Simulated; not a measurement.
A run on LaSc3N4, ordered on the wurtzite lattice (Cm) with 8 atoms a cell (it has left that coordination) left the output below. The cell was relaxed beforehand with r2SCAN.

The cell given to it:
```cif
data_structure
_symmetry_space_group_name_H-M 'P 1'
_symmetry_Int_Tables_number 1
_cell_length_a 6.1782
_cell_length_b 6.1782
_cell_length_c 6.6382
_cell_angle_alpha 121.394
_cell_angle_beta 121.394
_cell_angle_gamma 35.885
_cell_volume 124.28
loop_
_atom_site_label
_atom_site_type_symbol
_atom_site_fract_x
_atom_site_fract_y
_atom_site_fract_z
_atom_site_occupancy
Sc1 Sc 0.99900 0.99900 0.32972 1
Sc2 Sc 0.27653 0.27653 0.93466 1
N1 N 0.78360 0.78360 0.09623 1
N2 N 0.04580 0.04580 0.70195 1
Sc3 Sc 0.53422 0.53422 0.86216 1
La1 La 0.77055 0.77055 0.45236 1
N3 N 0.32022 0.32022 0.67634 1
N4 N 0.52009 0.52009 0.19657 1
```

Abridged output:
```
scf.n_extra_bands = 6 over 32 filled bands (N_el = 64.0): the run solves 38 bands
Crystal: 8 atoms, lattice volume = 124.281 Å³
Basis set: ecut = 420 eV, 2443 PW (Γ)
Symmetry: 2 space group operations
Space group: Cm (ITA 8)
k-points: 114 of 384 (time reversal used)
preconditioner: auto → Resta (q_TF=auto, 2.443 Å⁻¹)  ε∞=6.3  [insulator: Δε(μ)=1.878 eV  σ=0.020 eV  ℏωp=20.5 eV]
SCF 1 converged in 8 iterations: F = -14205.807899 eV  dr2 = 4.45e-8
NSCF: frozen V_eff on 94 k-points
Free energy (F): -14205.807899 eV
Fermi energy:    10.338555 eV
--- Forces (eV/Å), atoms counted from 1 ---
  atom   1  Sc      0.02872      0.00000      0.01375
  atom   2  Sc    -0.04331      0.00000      0.00376
  atom   3  N     -0.01254      0.00000      0.04463
  atom   4  N     -0.03930      0.00000    -0.00112
  atom   5  Sc      0.00627      0.00000      0.00294
  atom   6  La    -0.02160      0.00000    -0.04018
  atom   7  N       0.03767      0.00000    -0.02560
  atom   8  N       0.04409      0.00000      0.00188
--- Stress (GPa, compression-positive) ---
        1.181425       0.000000      -0.007920
        0.000000       1.191871       0.000000
       -0.007920       0.000000       1.090847
  P = ⅓ Tr σ = 1.1547 GPa (11.547 kbar)
--- Band table (eV; the first three rows and the last of 114) ---
  k-point 0: bands = […, 7.8460, 7.9601, 8.3088, 8.3811, 8.7742, 9.4000, 11.8645, 12.3828, 12.3881, 12.8206, …]
  k-point 1: bands = […, 7.7690, 7.9191, 8.2657, 8.3736, 8.6682, 9.2266, 12.0419, 12.3799, 12.4739, 12.9706, …]
  k-point 2: bands = […, 7.7909, 7.9141, 8.1629, 8.3888, 8.4114, 8.8800, 12.2547, 12.3772, 12.6806, 13.1047, …]
  k-point 113: bands = […, 7.8508, 7.9962, 8.1554, 8.3017, 8.4049, 8.5854, 12.2981, 12.4147, 12.4454, 12.8057, …]
```

Question: Which of these blocks stood in the input: relax, gw, phonons, dielectric, magnetization (spin_orbit)?

Answer: None of them. A single point prints forces and stress when the output block asks for them.

Question: Which k mesh was typed?

Answer: 8×8×6, Γ-centred. The answer isn't unique; the calculation gave this one.

Question: How were the bands filled?

Answer: With smearing of width σ = 0.02 eV (Fermi-Dirac in this run).

Question: Which functional?

Answer: PBE. The compression on the r2SCAN cell fits PBE, which tends to larger cells. Close relatives of this functional can't be ruled out from these lines alone.

Command: `dft run input.yaml --threads 4 --pin off --max-ram 6451MiB --backend cpu --events-out ev --progress --plain --runs-dir out`. It took 23 s on 4 threads of Arm Neoverse V1 (shared host); peak host memory 0.73 GiB.

These are computed values for a spin-unpolarised cell that may be hypothetical; none is a measurement.

The runs are scalar-relativistic, without spin-orbit coupling.
